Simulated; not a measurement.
## LiAl3O: a bulk modulus from differences

The structure comes from a proposed guess, relaxed at this level; another structure or a mixture of phases may lie lower.

All numbers below come from DFT PBE, scalar-relativistic, plane waves, PAW. Cutoff 420 eV, Γ-centred 12×12×2 mesh (10-atom cell), Gaussian smearing of 0.10 eV, no spin polarisation.

```cif
data_structure
_symmetry_space_group_name_H-M 'P-3m1'
_symmetry_Int_Tables_number 164
_cell_length_a 2.8503
_cell_length_b 2.8503
_cell_length_c 18.9127
_cell_angle_alpha 90.000
_cell_angle_beta 90.000
_cell_angle_gamma 120.000
_cell_volume 133.07
loop_
_atom_site_label
_atom_site_type_symbol
_atom_site_symmetry_multiplicity
_atom_site_Wyckoff_symbol
_atom_site_fract_x
_atom_site_fract_y
_atom_site_fract_z
_atom_site_occupancy
Li1 Li 2 d 0.66667 0.33333 0.12635 1
Al1 Al 1 a 0.00000 0.00000 0.00000 1
Al2 Al 2 c 0.00000 0.00000 0.74697 1
Al3 Al 2 d 0.66667 0.33333 0.62460 1
Al4 Al 1 b 0.00000 0.00000 0.50000 1
O1 O 2 d 0.33333 0.66667 0.05408 1
```

The cell was set to several volumes, with shape and atoms relaxed at each where symmetry leaves them free. Pressure is positive in compression, and energies count from the lowest row. No row has a gap on its mesh.

| row | V (Å³/atom) | P (GPa) | ΔE (meV/atom) |
| --- | --- | --- | --- |
| 1 | 11.710 | 13.47 | 60.1 |
| 2 | 12.109 | ? | ? |
| 3 | 12.509 | 5.67 | 13.4 |
| 4 | 12.908 | 2.61 | 3.2 |
| 5 | 13.307 | 0.00 | 0.0 |
| 6 | 13.706 | -2.25 | 2.8 |
| 7 | 14.105 | -4.16 | 10.9 |
| 8 | 14.638 | -6.25 | 28.3 |

Question: Find B = −V·ΔP/ΔV from rows 4 and 6 and from rows 1 and 3, and from the two its slope B′ and its value B0 at zero pressure.

Answer: Rows 4 and 6 give −(12.908 + 13.706)/2 × (-2.25 − (2.61))/(13.706 − 12.908) = 81.0 GPa at a mean pressure of 0.18 GPa. Rows 1 and 3 give −(11.710 + 12.509)/2 × (5.67 − (13.47))/(12.509 − 11.710) = 118.2 GPa at a mean pressure of 9.57 GPa. So B′ = (118.2 − 81.0)/(9.57 − (0.18)) = 3.96 and B0 = 81.0 − 3.96 × (0.18) = 80.3 GPa. A third-order Birch–Murnaghan fit to all the energies gives B0 = 80.4 GPa and B′ = 4.2.

Question: Estimate the pressure and energy of row 2.

Answer: From row 5, V0 = 13.307 × (1 + (0.00)/80.3) = 13.307 Å³/atom. Murnaghan's form P = (B0/B′)·[(V0/V)^B′ − 1] gives (80.3/3.96) × [(13.307/12.109)^3.96 − 1] = 9.18 GPa; the computed pressure is 9.26 GPa, so the estimate is off by -0.08 GPa. The work of compression from row 3, with the mean of the two pressures, gives ΔE = 13.4 + (9.18 + 5.67)/2 × (12.509 − 12.109)/160.2 × 1000 = 31.9 meV/atom (1 eV/Å³ = 160.2 GPa); the computed value is 31.9 meV/atom.

All volumes keep the k mesh of the relaxed cell. A later test with randomly moved atoms came back to the same energy, though modes that don't fit the test's cell weren't probed.

Wall times with 10 atoms in the input, where recorded: PBE cell relaxation (2 runs), 7.6 to 39 s each; PBE fixed-volume relaxation (7 runs), 40 to 61 s each. They ran on one thread of AMD EPYC 7R43 (Zen 3). Launch command: `dft run input.yaml --threads 1 --pin off --max-ram 2560MiB --backend cpu --events-out ev --progress --plain --runs-dir out`. This isn't a like-for-like benchmark. The hosts were shared, and the program was a development build.
